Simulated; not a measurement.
Level of theory: DFT PBE, scalar-relativistic, plane waves, PAW. Cutoff 420 eV, Γ-centred meshes of about 0.25 Å⁻¹ or finer for metals and 0.3 Å⁻¹ for insulators (2π included), Gaussian smearing. No spin polarisation.

These are static total energies at zero pressure.

Two forms of Ta2SiN2 were relaxed alike.

A.

```cif
data_structure
_symmetry_space_group_name_H-M 'P-3m1'
_symmetry_Int_Tables_number 164
_cell_length_a 3.4622
_cell_length_b 3.4622
_cell_length_c 6.5088
_cell_angle_alpha 90.000
_cell_angle_beta 90.000
_cell_angle_gamma 120.000
_cell_volume 67.57
loop_
_atom_site_label
_atom_site_type_symbol
_atom_site_symmetry_multiplicity
_atom_site_Wyckoff_symbol
_atom_site_fract_x
_atom_site_fract_y
_atom_site_fract_z
_atom_site_occupancy
Ta1 Ta 2 d 0.33333 0.66667 0.29132 1
Si1 Si 1 a 0.00000 0.00000 0.00000 1
N1 N 2 d 0.33333 0.66667 0.62699 1
```

B.

```cif
data_structure
_symmetry_space_group_name_H-M 'Pmmn:1'
_symmetry_Int_Tables_number 59
_cell_length_a 3.7692
_cell_length_b 4.2929
_cell_length_c 8.6264
_cell_angle_alpha 90.000
_cell_angle_beta 90.000
_cell_angle_gamma 90.000
_cell_volume 139.58
loop_
_atom_site_label
_atom_site_type_symbol
_atom_site_symmetry_multiplicity
_atom_site_Wyckoff_symbol
_atom_site_fract_x
_atom_site_fract_y
_atom_site_fract_z
_atom_site_occupancy
Ta1 Ta 2 b 0.00000 0.50000 0.44097 1
Ta2 Ta 2 a 0.00000 0.00000 0.20734 1
Si1 Si 2 b 0.00000 0.50000 0.99673 1
N1 N 2 b 0.00000 0.50000 0.20701 1
N2 N 2 a 0.00000 0.00000 0.45931 1
```

Task: Which form is favoured at zero pressure, and by what margin per atom?

Result: B is lower, by 23 meV/atom. A has space group P-3m1 (No. 164), 13.5 Å³/atom and no gap on its mesh; B has space group Pmmn (No. 59), 14.0 Å³/atom and no gap. The shortest distance is 2.07 Å (Ta–N) in A and 1.81 Å (Si–N) in B. The lower one is the more open, so pressure narrows the difference. In A, Ta has 4 N at 2.07–2.18 Å and 3 Si at 2.76 Å; Si has 6 Ta at 2.76 Å and 6 N at 3.14 Å; around N lie 4 Ta at 2.07–2.18 Å, 3 N at 2.59 Å and 3 Si at 3.14 Å. In B, Ta on its first site has 5 N at 2.02–2.15 Å and 6 Ta at 2.94–3.03 Å; Si is surrounded by 1 N at 1.81 Å, 2 Ta at 2.58 Å and 2 Ta at 2.81 Å; N on its first site is surrounded by 1 Si at 1.81 Å, 1 Ta at 2.02 Å and 2 Ta at 2.15 Å; 2 more sites not described. Both come from trial cells of a structure search, whose lowest cell (P6_3/mmc, 13.4 Å³/atom) lies 33 meV/atom below the lower of the two.

For metals, differences of a few meV/atom aren't resolved. Spin–orbit coupling, which can matter for Ta, is left out. Trial moments fell under 0.15 μB along the way in P-3m1 and Pmmn; another start might hold them. Cells relaxed within their symmetry can be saddle points. Some candidate types were left out of the draw beforehand, so a known form may be missing.

Wall time of the runs with 5 to 10 atoms in the input, where recorded: PBE single point (4 runs), 27 s to 1.8 min each; PBE cell relaxation (3 runs), 2.9 to 6.3 min each. They ran on one thread of Intel Xeon at 2.5 GHz (Skylake/Cascade Lake). Launch command: `dft run input.yaml --threads 1 --pin off --max-ram 2560MiB --backend cpu --events-out ev --progress --plain --runs-dir out`. The times give a sense of scale, and aren't a controlled comparison. The hosts were shared with other jobs. The program was a development build.
